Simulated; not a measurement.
SrO (zincblende), relaxed with r2SCAN, was run under altered settings. All numbers are computed, without spin polarisation but where a row says otherwise.

```xyz
2
Lattice="0.0000 2.7923 2.7923 2.7923 0.0000 2.7923 2.7923 2.7923 0.0000" Properties=species:S:1:pos:R:3 pbc="T T T"
Sr    0.0000    0.0000    0.0000
O     1.3961    1.3961    1.3961
```

The base run's other keys:
```yaml
kpoints:
  mp_grid: { grid: [6, 6, 6] }
hamiltonian:
  xc: r2scan
scf:
  occupations: { method: fixed }
  n_extra_bands: 4
```

It takes 7 iterations with 1067 plane waves at 500 eV and 16 k points, and leaves a mean stress of -0.01 GPa. The gap over this mesh is 2.891 eV.

Outcomes, with energy and stress as changes against the base:
```
                                    setting            outcome  ΔF (meV/atom)  Δ mean stress (GPa)  gap on the mesh (eV)  iterations
              scf.occupations: gaussian 0.5          converged            0.0                 0.00                 2.891           7
                           basis.xc_grid: 3          converged            0.0                 0.00                 2.891           7
                  scf.occupations: cold 0.2          converged            0.0                 0.00                 2.891           7
                         basis.ecutwfc: 300  converged, warned           +202                +0.12                 2.881           7
            kpoints.mp_grid.grid: [3, 3, 3]          converged           +6.4                +0.13                 3.116           7
              scf.occupations: gaussian 1.5          converged           -8.8                +0.29                 2.917           6
                 hamiltonian.dispersion: d2            refused              –                    –                     –           –
                           basis.xc_grid: 1          converged            0.0                -0.01                 2.891           7
      scf.convergence.dr2_threshold: 0.0001  converged, warned            0.0                  0.0                 2.891           6
                        scf.mixing.ndim: 30          converged            0.0                 0.00                 2.891           7
hamiltonian.xc: pbesol (cutoff then 420 eV)          converged              –                -1.55                 2.396           6
                       hamiltonian.xc: hse6            refused              –                    –                     –           –
```
A dash marks a value that wasn't obtained or can't be compared. Stress is positive in compression.

- basis.ecutwfc: 300. 531 plane waves in place of 1067. The free energy moves by +202 meV an atom, the mean stress by +0.12 GPa and the gap on the mesh by -0.010 eV (to 2.881). The basis is too small: these are errors of the cutoff. Warned: cutoff below recommended.
- kpoints.mp_grid.grid: [3, 3, 3]. The free energy moves by +6.4 meV an atom, the mean stress by +0.13 GPa and the gap on the mesh by +0.225 eV (to 3.116). The gap changes mostly because other points are sampled; a mesh that misses a band edge overestimates it. The mesh is too coarse.
- scf.occupations: gaussian 1.5. The free energy moves by -8.8 meV an atom, the mean stress by +0.29 GPa and the gap on the mesh by +0.026 eV (to 2.917). The term −TS is -59 meV an atom. A width of 1.5 eV moves electrons across a gap of 2.89 eV: this is no longer the ground state.
- hamiltonian.dispersion: d2. The input is refused before any iteration. Error: YAML parse error: line 13 column 15: hamiltonian.dispersion: `d2` is not `none`, `rvv10`, `d3bj`, `d3bjatm`, `d4` or a map `{method: …, s8: …, a1: …, a2_bohr: …}` (numbers without units, a2 in bohr) or `{method: …, functional: …}`
- scf.convergence.dr2_threshold: 0.0001. It converges in 6 iterations against the base's 7. Even so loose a threshold leaves the results unchanged here, which can't be counted on. Warned: force scf threshold loose, stress scf threshold loose.
- hamiltonian.xc: pbesol. The cutoff follows the functional, from 500 to 420 eV. The mean stress moves by -1.55 GPa and the gap on the mesh by -0.495 eV (to 2.396). It's another functional on the same cell, so totals aren't comparable.
- hamiltonian.xc: hse6. The program doesn't start. Error: YAML parse error: line 12 column 7: hamiltonian.xc: unknown variant `hse6`, expected one of […]

Within 1 meV an atom, 0.1 GPa and 0.005 eV of the base stay: scf.occupations: gaussian 0.5; basis.xc_grid: 3; scf.occupations: cold 0.2; basis.xc_grid: 1; scf.convergence.dr2_threshold: 0.0001; scf.mixing.ndim: 30.

Timing: 11 of the runs behind this (inputs of 2 atoms) took 0.91 to 1.9 s of wall time each (median 1.8 s), on 4 threads (processor not recorded). Of these: r2SCAN single point, 1.8 s. Launch command: `dft run input.yaml --threads 4 --pin off --max-ram 3686MiB --backend cpu --events-out ev --progress --plain --runs-dir out`. The program was a development build.
